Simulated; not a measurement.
# Is this Mo2C structure a true minimum?

The structure comes from a generated guess, relaxed at this level; another structure or a mixture of phases may lie lower.

All numbers below come from an electronic-structure code, DFT PBE, scalar-relativistic, plane waves, PAW. Settings: cutoff 420 eV, Γ-centred mesh 18×18×18 on the computed 3-atom cell, Gaussian smearing of 0.10 eV; no spin polarisation.

The cell below (3 atoms, space group R-3m (No. 166)) is relaxed within its symmetry.

```cif
data_structure
_symmetry_space_group_name_H-M 'P 1'
_symmetry_Int_Tables_number 1
_cell_length_a 5.1303
_cell_length_b 5.1303
_cell_length_c 5.1303
_cell_angle_alpha 33.893
_cell_angle_beta 33.893
_cell_angle_gamma 33.893
_cell_volume 37.42
loop_
_atom_site_label
_atom_site_type_symbol
_atom_site_fract_x
_atom_site_fract_y
_atom_site_fract_z
_atom_site_occupancy
Mo1 Mo 0.75138 0.75138 0.75138 1
Mo2 Mo 0.24862 0.24862 0.24862 1
C1 C 0.00000 0.00000 0.00000 1
```

For the test a repeat of it with 6 atoms (edges 2.99, 5.13, 5.18 Å) was strained at random (σ = 1.5 % a component), the atoms were moved at random (σ = 0.05 Å), and all was relaxed again on a coarse 8×8×4 mesh (in the run’s order of axes) with 0.20 eV smearing, with no symmetry imposed.

Question: Is the structure stable against such a distortion?

Answer: It returns, within 1 meV/atom of the unmoved cell on that mesh and with the same symmetry when read at 0.1 Å (C2/m at 0.01 Å, so small strains and shifts remain). So it is stable against the distortions that fit this cell and that this random move excites. Modes that don't fit the cell aren't tested.

Wall times, where recorded: PBE single point (6 atoms), 3.9 s; PBE cell relaxation (2 runs, 3 to 6 atoms), 21 to 84 s each. They ran on one thread of AMD EPYC 9R45 (Zen 5). Launch command: `dft run input.yaml --threads 1 --pin off --max-ram 3072MiB --backend cpu --events-out ev --progress --plain --runs-dir out`. Each time covers all that its run computed. The hosts were shared, so the times are rough. The program was a development build.
